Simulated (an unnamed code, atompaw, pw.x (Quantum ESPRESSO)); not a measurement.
## Sn (Z = 50): does the PAW (atompaw) potential hold in the solid?

Sn, PAW, made with atompaw 4.2.0.5 (LDA (PW92), scalar-relativistic). Core [Kr] 4d10, reference 5s2 5p2. Waves: 5s (bound): rc 2.10 bohr; 5s channel at 0.15 Ry: rc 2.40 bohr; 5p (bound): rc 2.80 bohr; 5p channel at 1.4 Ry: rc 2.80 bohr. Local part: bessel scheme, radius 2.10 bohr. Core correction: smooth core density matched at 1.60 bohr. Augmentation charge: gaussian compensation charge, radius 2.75 bohr; PAW radius 2.80 bohr; waves and projectors: custom rrkj vanderbiltortho.

Atomic tests: cutoffs needed: 8 Ry and 10 Ry (the cutoffs (Ry, on a coarse ladder) from which the occupation-weighted sum of valence levels, in a spherical-Bessel basis at the reference potential, stays within 10 and 1 mRy of its value at 400 Ry); ghost test: no extra level below or beside the all-electron valence levels (s, p, d, f tested) (spherical-Bessel basis up to 400 Ry, 20 bohr box); lowest eigenvalue of the overlap operator: 0.16 (s channel).

Crystal test: diamond Sn in pw.x 7.5, no spin, 8³ k-points, Fermi–Dirac smearing 0.01 Ry, cutoffs 40/400 Ry. The reference is all-electron LAPW (unnamed code) with the same functional, mesh and smearing; V0 and B0 come from Birch–Murnaghan fits to the pressures at five volumes. Errors are pseudo minus all-electron; Δ is the rms difference of the E(V) curves that follow from these fits, minima aligned, over ±6 % about the mean V0. Mesh and smearing are coarse, so the numbers serve the comparison and aren't converged zero-temperature values; the lattice is a test structure that the element need not adopt.

| V (Å³/atom) | P all-electron (GPa) | P pseudo (GPa) |
| --- | --- | --- |
| 32.289 | 2.57 | -6.66 |
| 33.138 | 1.19 | -7.32 |
| 33.988 | 0.00 | -7.86 |
| 34.838 | -1.03 | -8.32 |
| 35.687 | -1.91 | -8.69 |

All-electron: a0 = 6.478 Å (V0 = 33.99 Å³/atom), B0 = 44.2 GPa.

Pseudopotential: mean pressure error (GPa): -7.94. The pressure does not cross zero within the volumes sampled, so no fit is given. The largest radius (2.80 bohr) exceeds half the bond length (2.65 bohr), so the spheres overlap, which is one possible source of error among others. This is a poor potential for the solid.

**Question.** At the middle volume, how do free energy and pressure move when the wave cutoff is lowered (ecutrho held at 400 Ry)?

**Answer.**

```json
{"cutoff (Ry)": "18", "shift of F (meV/atom)": "+2.4", "shift of P (GPa)": "-0.04"}
{"cutoff (Ry)": "24", "shift of F (meV/atom)": "+1.2", "shift of P (GPa)": "+0.00"}
{"cutoff (Ry)": "32", "shift of F (meV/atom)": "+0.2", "shift of P (GPa)": "-0.01"}
```

The run at the middle volume (29 k-points, 7 iterations) took about 8.5 s on one core of a shared host (Intel(R) Xeon(R) Platinum 8375C CPU @ 2.90GHz, 96 threads, 744 GiB, load 22).
